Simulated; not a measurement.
The calculation used an electronic-structure code, DFT PBE, scalar-relativistic, plane waves, PAW. All cells share a 420 eV cutoff and Γ-centred k meshes spaced at most about 0.3 Å⁻¹ (about 0.25 or finer for metals, 2π included). Collinear spin in cells that started with moments and kept them past the coarse steps, no spin elsewhere.

All energies are static (0 K, no zero-point motion).

Two relaxed structures of ZrMoS3:

A. (no spin) Space group Cmmm (No. 65), orthorhombic, a = 5.189 Å, b = 8.202 Å, c = 4.551 Å. Around Zr lie 2 S at 2.59 Å, 8 S at 3.33 Å and 4 Mo at 3.45 Å; Mo is surrounded by 2 S at 2.28 Å, 4 S at 2.43 Å and 4 Zr at 3.45 Å; S on a site of symmetry mmm is surrounded by 2 Mo at 2.28 Å and 2 Zr at 2.59 Å; S on a site of symmetry 2/m is surrounded by 2 Mo at 2.43 Å and 2 S at 2.59 Å.

B. (site moments Mo 3.9; S -0.1 (×3) μB) Space group Pm-3m (No. 221), cubic, a = 4.944 Å. Zr has 6 S at 2.47 Å; Mo is surrounded by 12 S at 3.50 Å; around S lie 2 Zr at 2.47 Å, 4 Mo at 3.50 Å and 8 S at 3.50 Å.

Question: Which would you expect to be lower, and how large is the difference?

Answer: A is lower, by 167 meV/atom. A has space group Cmmm (No. 65), 19.4 Å³/atom and no gap on its mesh; B has the cubic perovskite type, space group Pm-3m (No. 221), 24.2 Å³/atom and no gap. Counting S atoms around Mo and Zr (those within 1.25 times the shortest such distance or 1.15 times the sum of covalent radii, 1.27 where that leaves under three; a plus sign parts nearer from farther groups; the shortest distance is added where it exceeds 1.18 times the sum of covalent radii), A has Zr 2+8, Mo 6 and B has Zr 6, Mo 12 from 3.5 Å. Their magnetic states differ too. The denser one is the lower, and pressure would at first widen the difference. Both come from invented guesses.

The magnetic state reached may not be the lowest. Cells relaxed within their symmetry can be saddle points. Some types were kept out of the candidates beforehand, so the set may lack a known form.

Run times: of two of the runs behind this (PBE cell relaxation; inputs of 5 atoms), the shorter took 79 s of wall time and the longer 2.7 min, on one thread of Arm Neoverse V1. Launch command: `dft run input.yaml --threads 1 --pin off --max-ram 2560MiB --backend cpu --events-out ev --progress --plain --runs-dir out`. The hosts were shared, and the program was a development build.
